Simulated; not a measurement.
## What DFT gives for BaPtO3

```
CELL_PARAMETERS angstrom
2.92387 5.06429 0.00000
-2.92387 5.06429 0.00000
0.00000 -3.37619 7.32263
ATOMIC_POSITIONS crystal
Ba 0.00000 0.00000 0.00000
Pt 0.50000 0.50000 0.50000
Ba 0.21800 0.21800 0.65400
Ba 0.78200 0.78200 0.34600
O 0.50000 0.50000 0.00000
O 0.00000 0.50000 0.00000
O 0.50000 0.00000 0.00000
Pt 0.36700 0.36700 0.10100
Pt 0.63300 0.63300 0.89900
O 0.73350 0.19950 0.66650
O 0.73350 0.73350 0.66650
O 0.19950 0.73350 0.66650
O 0.26650 0.80050 0.33350
O 0.80050 0.26650 0.33350
O 0.26650 0.26650 0.33350
```

Level: r2SCAN, no spin polarisation; 500 eV; 6×6×6 Γ-centred mesh; fermi-dirac occupations (width 0.1 eV); the program, fixed geometry.

**Electronic structure.** It is a metal, with about 12 states/eV a cell as the mean within 0.25 eV of the Fermi level, mostly O p (53 %) and Pt d (41 %).
**Forces.** The largest is on Pt8 (and as large on other atoms): 8.07 eV/Å, components (0.00, 0.00, 8.07). It makes 114° with the line to a nearest neighbour, O6 at 1.84 Å.
**Contacts.** O–Pt at 1.84 Å: least valence density 1.26 e/Å³ and ELF 0.32 there. Ba–O at 2.83 Å: least valence density 0.15 e/Å³ and ELF 0.06 there. Ba–Pt at 3.27 Å: least valence density 0.13 e/Å³ and ELF 0.07 there. These are pseudo-fields; inside the PAW spheres they differ from the all-electron ones.
**Formation energy.** -1.15 eV an atom against the elements' usual phases (free molecules for gases, crystals otherwise, with no correction for O₂ or N₂), so it is bound against them; other compounds may still compete. Relaxing would lower it.
**Charges.** Bader charges in e: Ba +1.63, Pt +1.28 to +1.38, O -0.99. In the mean Ba gives up most and O takes most.
**Stress.** The pressure is 1.5 GPa (compression positive), so with the atoms held at these fractions the cell would first expand; the forces are large, so a full relaxation may end otherwise. The principal stresses -5.5, 5.0, 5.0 GPa differ, so its shape would change too.

Origin: a known structure type with other elements, at an estimated volume, so it need not be a known compound. Caveats: many states at the Fermi level without spin polarisation, so a magnetic state may lie lower; atoms or cell far from equilibrium.

Run time: the run behind this (15 atoms in its input) took 4.8 min (wall time) on one thread (processor not recorded). The program was a development build.
